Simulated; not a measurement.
## What a change of settings does to a run on LaAs

The structure comes from a relaxation in the same program, started in the zincblende type, and has space group F-43m. Whether it is a known phase or the ground state wasn't checked.

First run: DFT, PBE, all-electron LAPW, scalar-relativistic.

Command: `dft run input.yaml --threads 1 --pin off --max-ram 2048MiB --backend cpu --events-out ev --progress --plain --runs-dir out` The run took 2.6 s on 1 thread of AMD EPYC 9B14 (Zen 4), with other jobs on the host, peak memory 0.3 GiB.

```yaml
crystal:
  lattice:
    - [0.0, 3.4030486458, 3.4030486458]
    - [3.4030486458, 0.0, 3.4030486458]
    - [3.4030486458, 3.4030486458, 0.0]
  atoms:
    - { symbol: La, position: [0.0, 0.0, 0.0] }
    - { symbol: As, position: [0.25, 0.25, 0.25] }
kpoints:
  mp_grid: { grid: [3, 3, 3] }
scf:
  occupations: { method: fermi_dirac, width: 0.03 }
hamiltonian:
  xc: pbe
  pseudopotentials: { kind: all_electron, lapw: { basis_error: 0.0005 } }
output:
  forces: true
  stress: true
  eigenvalues: true
```

Result: converged; pressure 0.21 GPa; gap on the k mesh 1.93 eV (the mesh can miss the band edges); 8 SCF iterations.

No spin–orbit coupling, which matters for the heavy atoms here.

The input is then changed:

```diff
@@ -8,5 +8,5 @@
     - { symbol: As, position: [0.25, 0.25, 0.25] }
 kpoints:
-  mp_grid: { grid: [3, 3, 3] }
+  mp_grid: { grid: [4, 4, 4] }
 scf:
   occupations: { method: fermi_dirac, width: 0.03 }
@@ -18,3 +18,5 @@
   stress: true
   eigenvalues: true
+magnetization:
+  spin_polarized: true
```

Q: What does the second run give?

A: It converged; pressure 0.00 GPa; moment 0.00 μB; 10 SCF iterations.

The results part of its log:

```
SCF 1 converged in 10 iterations: F = -292634.294834 eV  dr2 = 1.86e-8
SCF converged after 10 iterations
Magnetization: -0.0000 μB (26.0000 up, 26.0000 down)
Absolute magnetization: 0.0000 μB (∫|ρ↑−ρ↓|)
Spin contamination: 0.0000 ħ² per cell (⟨S²⟩ above its minimum at these occupations)
Per-site moments (μB) at R_I (Å): [(8.146176391221616e-7, 1.4766410513870438), (-1.0915953083667773e-6, 1.4704854822743805)]
Free energy (F): -292634.294834 eV
Harris-Foulkes:  -292634.294834 eV  (|F-HF|=3.10e-8)
Internal energy: -292634.294834 eV  (E = F + TS)
E sigma→0 (E₀):  -292634.294834 eV
Fermi energy:    8.471262 eV
--- Per-component energies (eV) ---
  E_band       = -3875.691868
  E_kinetic    = 309727.064895
  E_xc         = -7832.550416
  E_electrostatic = -594528.809312  (all electrons and nuclei)
  E_smearing   = -0.000000  (= −TS)
  E_closure    = 0.000000  (closes the sum)
  E_atoms      = -292622.615334  (free atoms, spherical and without spin; not in F)
  Σ components = -292634.294834   (vs F -292634.294834, Δ=0.00e0)
  Basis errors (estimates in eV, not in F): energy 2.6e-4 per atom: plane waves 2.4e-4 (1.4e-4 summed), levels above the bands 2.2e-29, relativity 3.4e-8, radial functions 1.6e-5, core shells 3.3e-10; eigenvalues (radial functions only) 3.5e-7; not estimated: angular momenta, meshes, grids; target (lapw.basis_error) 5.0e-4; muffin-tin radii As 1.470 Å, La 1.477 Å
--- Forces (eV/Å), atoms counted from 1 ---
  atom   1  La     0.00000000    -0.00000000    -0.00000000
  atom   2  As    -0.00000000     0.00000000     0.00000000
  max |Σ_I F_I| component: 3.70e-17 eV/Å
--- Stress (GPa, compression-positive) ---
        0.002563      -0.000000       0.000000
       -0.000000       0.002563      -0.000000
        0.000000      -0.000000       0.002563
  P = ⅓ Tr σ = 0.0026 GPa (0.026 kbar)
--- Band table (eV; the first three rows and the last of 16) ---
  k-point 0 ↑: bands = ["-251.1871", "-184.7710", "-184.7710", "-184.7710", "-175.2703", "-118.6417", "-118.6417", "-118.6417", "-88.7707", "-88.7707", "-88.7564", "-88.7564", "-88.7564", "-25.6906", "-25.6906", "-25.6906", "-25.6837", "-25.6837", "-24.3566", "-8.0137", "-8.0137", "-8.0137", "-1.2672", "6.5911", "6.5911", "6.5911", "9.2865", "10.3042", "10.3042", "10.3042", "10.4433", "10.4433"]
  k-point 1 ↑: bands = ["-251.1871", "-184.7710", "-184.7710", "-184.7710", "-175.2703", "-118.6417", "-118.6417", "-118.6417", "-88.7707", "-88.7707", "-88.7564", "-88.7564", "-88.7564", "-25.6927", "-25.6905", "-25.6905", "-25.6837", "-25.6837", "-24.3485", "-8.1458", "-8.0288", "-8.0288", "-1.0145", "6.3572", "6.7950", "6.7950", "9.9169", "10.1832", "10.1832", "10.2757", "10.3985", "10.3985"]
  k-point 2 ↑: bands = ["-251.1871", "-184.7710", "-184.7710", "-184.7710", "-175.2703", "-118.6417", "-118.6417", "-118.6417", "-88.7707", "-88.7707", "-88.7564", "-88.7564", "-88.7564", "-25.6947", "-25.6904", "-25.6904", "-25.6837", "-25.6837", "-24.3405", "-8.2701", "-8.0438", "-8.0438", "-0.7874", "6.5750", "6.9611", "6.9611", "10.0135", "10.1814", "10.1946", "10.1946", "10.4090", "10.4090"]
  k-point 7 ↓: bands = ["-251.1871", "-184.7710", "-184.7710", "-184.7710", "-175.2703", "-118.6417", "-118.6417", "-118.6417", "-88.7707", "-88.7707", "-88.7564", "-88.7564", "-88.7564", "-25.6962", "-25.6904", "-25.6903", "-25.6837", "-25.6836", "-24.3351", "-8.2523", "-8.1220", "-8.0887", "-0.6164", "6.6231", "6.7679", "7.7420", "9.1891", "10.1475", "10.2289", "10.3021", "10.3621", "10.4280"]
```
